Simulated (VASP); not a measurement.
# Cutoff convergence: TaC

System: TaC (rock salt type, first atom moved by 0.06 Å along [111]), 2 atoms in the cell.

```yaml
crystal:
  lattice:
    - [0.00000, 2.24000, 2.24000]
    - [2.24000, 0.00000, 2.24000]
    - [2.24000, 2.24000, 0.00000]
  atoms:
    - { symbol: Ta, position: [0.00773, 0.00773, 0.00773] }
    - { symbol: C, position: [0.50000, 0.50000, 0.50000] }
```
Lattice in Å, positions in fractions of it.

Computed with HSE06, plane waves, standard recommended PAW potentials (VASP).

Orbitals from an earlier step on the same cell; potentials Ta_pv C; PREC = Normal; HFSCREEN = 0.208; HFRCUT = 0; PRECFOCK = Fast; k-mesh 4×4×4 Γ-centred; Fermi–Dirac smearing of 0.1 eV; no spin polarisation; no spin–orbit coupling.

At 520 eV the pressure at a fixed basis is -5.91 GPa. Another run of the series gave -6.01 GPa at a fixed basis and an energy -1.1 meV/atom from the top run.

Which cutoff did it use?
A. 360 eV
B. 400 eV
C. 460 eV

C. The series:

```tsv
cutoff (eV)	E − E(top) (meV/atom)	pressure at fixed basis (GPa)	rms force change (meV/Å)
360	-5.6	-8.40	3.6
400	-4.8	-6.76	0.7
460	-1.1	-6.01	0.3
520	0.0	-5.91	0.0
```

The k-mesh is coarse, so these values belong to this mesh and can lie far from the converged ones. Potentials made with PBE were used with another functional.

TOTEN holds a cutoff-dependent correction for the basis error of the free atoms, and the grids can change too, so it isn't variational and can rise with the cutoff.

Cost: 4 timed runs behind this (inputs of 2 atoms) needed 49 s to 1.8 min of wall time each, on one MPI rank (processor not recorded). Launch command: `vasp_std`. The hosts were shared with other jobs, which can slow a run.
